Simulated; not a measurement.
The calculation used an electronic-structure code, DFT PBE, scalar-relativistic, plane waves, PAW. Settings: cutoff 420 eV, Γ-centred meshes spaced at most about 0.3 Å⁻¹, and about 0.25 Å⁻¹ or finer for metals (2π included), Gaussian smearing. Spin is collinear.

Temperature and zero-point effects are left out.

Two forms of Al3CrB were relaxed alike.

1. (parallel moments up to 3.5 μB)

```yaml
crystal:
  lattice:
    - [4.19394, 0.00000, 0.00000]
    - [0.00000, 4.19394, 0.00000]
    - [0.00000, 0.00000, 4.19394]
  atoms:
    - { symbol: Al, position: [0.00000, 0.50000, 0.00000] }
    - { symbol: Al, position: [0.00000, 0.00000, 0.50000] }
    - { symbol: Al, position: [0.50000, 0.00000, 0.00000] }
    - { symbol: Cr, position: [0.50000, 0.50000, 0.50000] }
    - { symbol: B, position: [0.00000, 0.00000, 0.00000] }
```

2. (parallel moments up to 1.2 μB, small opposite ones on other atoms)

```yaml
crystal:
  lattice:
    - [4.66213, 0.00000, 0.00000]
    - [0.00000, 4.66213, 0.00000]
    - [0.00000, 0.00000, 4.66213]
  atoms:
    - { symbol: Al, position: [0.50000, 0.00000, 0.50000] }
    - { symbol: Al, position: [0.00000, 0.50000, 0.50000] }
    - { symbol: Al, position: [0.50000, 0.50000, 0.00000] }
    - { symbol: Cr, position: [0.50000, 0.50000, 0.50000] }
    - { symbol: B, position: [0.00000, 0.00000, 0.00000] }
```

Question: Which placement of the atoms is lower in energy, and by how much?

Answer: Cell 1 is lower, by 0.90 eV/atom. The two share one framework of sites and differ in which element sits where. Cell 1 has the antiperovskite type, space group Pm-3m (No. 221), 14.8 Å³/atom and no gap on its mesh; cell 2 has the antiperovskite type, space group Pm-3m (No. 221), 20.3 Å³/atom and no gap. Counting Al or Cr atoms around B (for each partner element, those within 1.25 times its shortest distance or 1.15 times the sum of covalent radii, where it is the nearest in units of that sum or under 1.3; the shortest distance is added where it is long for a bond), cell 1 has B 6 and cell 2 has B 12 from 3.3 Å. The denser one is the lower, and pressure would at first widen the difference. Even the lower one lies +0.47 eV/atom against the reference forms of the elements (uncorrected), so neither is stable at this level. In cell 1, around Al lie 2 B at 2.10 Å, 4 Cr at 2.97 Å and 8 Al at 2.97 Å; Cr is surrounded by 12 Al at 2.97 Å; B is surrounded by 6 Al at 2.10 Å. In cell 2, around Al lie 2 Cr at 2.33 Å, 4 B at 3.30 Å and 8 Al at 3.30 Å; around Cr lie 6 Al at 2.33 Å; B has 12 Al at 3.30 Å (long contacts). Both come from invented guesses. The lowest form computed isn't among them: it has space group C2 (No. 5), 13.1 Å³/atom and lies 0.42 eV/atom below the best shown.

Another magnetic order may lie lower.
